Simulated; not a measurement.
**BiMo₂: rattling a relaxed structure**

Theory: DFT PBE, scalar-relativistic, plane waves, PAW. Settings: cutoff 420 eV, Γ-centred mesh 8×8×8 on the computed 6-atom cell, Gaussian smearing of 0.10 eV; no spin polarisation.

The cell below (6 atoms, Fd-3m (No. 227)) is relaxed within its symmetry. It is a trial structure, and others of BiMo₂ can lie lower.

```
CELL_PARAMETERS angstrom
0.00000 3.87799 3.87799
3.87799 0.00000 3.87799
3.87799 3.87799 0.00000
ATOMIC_POSITIONS crystal
Bi 0.50000 0.50000 0.50000
Bi 0.75000 0.75000 0.75000
Mo 0.12500 0.12500 0.12500
Mo 0.62500 0.12500 0.12500
Mo 0.12500 0.12500 0.62500
Mo 0.12500 0.62500 0.12500
```

For the test it was strained at random by about 1.5 %, the atoms were moved at random (σ = 0.05 Å), and all was relaxed without symmetry on a coarse k mesh with 0.1 eV smearing.

For metals, differences of a few meV/atom aren't resolved. Spin–orbit coupling is left out.

(1) Does it come back?

Results:

(1) It returns to Fd-3m (No. 227), within 1 meV/atom of the start's energy. No instability shows in this cell, though one random start can't exclude a very soft mode.

Cost: 3 runs of about 5.7 core-minutes in all, on Arm Neoverse V1 (shared hosts).